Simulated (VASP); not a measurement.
VASP 6.6.1 run: BaO

INCAR

```
PREC = Accurate
IBRION = -1
NBANDS = 15
GGA = PE
NSW = 0
LASPH = .TRUE.
ISMEAR = -1
SIGMA = 0.02
NELM = 61
ISIF = 2
LWAVE = .FALSE.
LREAL = .FALSE.
ENCUT = 600
LCHARG = .FALSE.
EDIFF = 1E-7
```

KPOINTS

```
KPOINTS created by Atomic Simulation Environment
0
Gamma
8 8 8
0 0 0
```

POSCAR

```
Ba O
 1.0000000000000000
    -0.0345539921000000    2.7651081162000000    2.7651081162000000
     2.7651081162000000   -0.0345539921000000    2.7651081162000000
     2.7651081162000000    2.7651081162000000   -0.0345539921000000
 Ba  O
   1   1
Cartesian
  0.0000000000000000  0.0000000000000000  0.0000000000000000
  2.7478311201499994  2.7478311201499994  2.7478311201499994
```

The recommended PBE PAW datasets give the neutral cell 16 valence electrons.

Command

```
mpirun -np 1 vasp_std
```

OSZICAR

```
N       E                     dE             d eps       ncg     rms          rms(c)
DAV:   1     0.894060532732E+02    0.89406E+02   -0.84923E+03  1950   0.110E+03
DAV:   2    -0.984603326172E+01   -0.99252E+02   -0.86731E+02  2738   0.211E+02
DAV:   3    -0.143574972352E+02   -0.45115E+01   -0.44765E+01  2464   0.462E+01
DAV:   4    -0.144136546232E+02   -0.56157E-01   -0.56150E-01  2337   0.527E+00
DAV:   5    -0.144146980703E+02   -0.10434E-02   -0.10434E-02  2435   0.617E-01    0.950E+00
DAV:   6    -0.120644726517E+02    0.23502E+01   -0.88204E+00  2062   0.217E+01    0.624E+00
DAV:   7    -0.118258172220E+02    0.23866E+00   -0.65993E-01  2162   0.637E+00    0.218E+00
DAV:   8    -0.118014346929E+02    0.24383E-01   -0.10664E-01  2426   0.332E+00    0.544E-01
DAV:   9    -0.118005918651E+02    0.84283E-03   -0.10206E-02  2272   0.964E-01    0.166E-01
DAV:  10    -0.118019034761E+02   -0.13116E-02   -0.28303E-03  2090   0.428E-01    0.492E-02
DAV:  11    -0.118018809363E+02    0.22540E-04   -0.17261E-04  2517   0.109E-01    0.271E-02
DAV:  12    -0.118018894569E+02   -0.85206E-05   -0.23922E-05  2097   0.445E-02    0.499E-03
DAV:  13    -0.118018887325E+02    0.72439E-06   -0.19083E-06  2524   0.126E-02    0.173E-03
DAV:  14    -0.118018890223E+02   -0.28982E-06   -0.77585E-07  2132   0.739E-03    0.131E-03
DAV:  15    -0.118018889982E+02    0.24119E-07   -0.88476E-08  2024   0.227E-03
   1 F= -.11801889E+02 E0= -.11801889E+02  d E =-.130253E-11
```

From OUTCAR

```
k-points           NKPTS =     65   k-points in BZ     NKDIM =     65   number of bands    NBANDS=     15

   NELECT =      16.0000    total number of electrons

   dimension x,y,z NGX =    32 NGY =   32 NGZ =   32
   dimension x,y,z NGXF=    64 NGYF=   64 NGZF=   64

  energy-cutoff  :      600.00
  volume of cell :       43.08
      direct lattice vectors                 reciprocal lattice vectors
    -0.034553992  2.765108116  2.765108116    -0.177470077  0.179715884  0.179715884
     2.765108116 -0.034553992  2.765108116     0.179715884 -0.177470077  0.179715884
     2.765108116  2.765108116 -0.034553992     0.179715884  0.179715884 -0.177470077

 k-points in reciprocal lattice and weights: KPOINTS created by Atomic Simulation Env
   0.00000000  0.00000000  0.00000000       0.002
   0.12500000  0.00000000  0.00000000       0.012
   0.25000000  0.00000000  0.00000000       0.012
   0.37500000  0.00000000  0.00000000       0.012
   0.50000000  0.00000000  0.00000000       0.006
   0.12500000  0.12500000  0.00000000       0.012
   0.25000000  0.12500000  0.00000000       0.023
   0.37500000  0.12500000 -0.00000000       0.023
   ...

 E-fermi :   2.2256

 k-point     1 :       0.0000    0.0000    0.0000
  band No.  band energies     occupation
      1     -24.1336      2.00000
      2     -13.1952      2.00000
      3      -8.6802      2.00000
      4      -8.6802      2.00000
      5      -8.6552      2.00000
      6       1.4694      2.00000
      7       1.4694      2.00000
      8       1.4867      2.00000
      9       5.2656      0.00000
     10       6.3945      0.00000
     11       6.3945      0.00000
     12       6.6226      0.00000
     13       8.7063      0.00000
     14       8.7063      0.00000
     15      11.7482      0.00000

 k-point     2 :       0.1250    0.0000    0.0000
  band No.  band energies     occupation
      1     -24.1001      2.00000
      2     -13.2970      2.00000
      3      -8.7090      2.00000
      4      -8.6950      2.00000
      5      -8.6772      2.00000
      6       1.1394      2.00000
      7       1.2717      2.00000
      8       1.2982      2.00000
      9       5.8826      0.00000
     10       6.3278      0.00000
     11       6.6700      0.00000
     12       6.8851      0.00000
     13       9.0925      0.00000
     14       9.0958      0.00000
     15      12.6632      0.00000

 k-point     3 :       0.2500    0.0000    0.0000
  band No.  band energies     occupation
      1     -24.0175      2.00000
      2     -13.5431      2.00000
      3      -8.7839      2.00000
      4      -8.7300      2.00000
      5      -8.7184      2.00000
      6       0.5211      2.00000
      7       0.8498      2.00000
      8       0.8989      2.00000
      9       6.2267      0.00000
     10       7.4136      0.00000
     11       7.4679      0.00000
     12       7.6540      0.00000
     13      10.0607      0.00000
     14      10.0612      0.00000
     15      14.6484      0.00000

 ...

  Total        0.5009395      0.5009395      0.5009395      0.1156609      0.1156609      0.1156609
  in kB       18.6322193     18.6322193     18.6322193      4.3019557      4.3019557      4.3019557
  external PRESSURE =      18.6322193 kB  Pullay stress =       0.0000000 kB

 POSITION                                       TOTAL-FORCE (eV/Angst)
 -----------------------------------------------------------------------------------
      0.00000      0.00000      0.00000         0.000000     -0.000000      0.000000
      2.74783      2.74783      2.74783        -0.000000      0.000000     -0.000000
 -----------------------------------------------------------------------------------
    total drift:                                0.000000     -0.000000      0.000000

  FREE ENERGIE OF THE ION-ELECTRON SYSTEM (eV)
  ---------------------------------------------------
  free  energy   TOTEN  =       -11.8018889982 eV

  energy  without entropy=      -11.8018889982  energy(sigma->0) =      -11.80188900
```

It converged. Results: gap between bands v and c on the k mesh 2.02 eV; least direct gap on the k mesh 2.02 eV; pressure 1.9 GPa. Band v is the last that the valence electrons fill when counted band by band, and c is the next.

On sound settings PBE gives a gap of 2.02 eV on its mesh and a pressure of 1.9 GPa for the intended cell.

The run took about 34 s on one core of a shared host (Intel Xeon Platinum 8488C) and held 0.19 GiB at most.
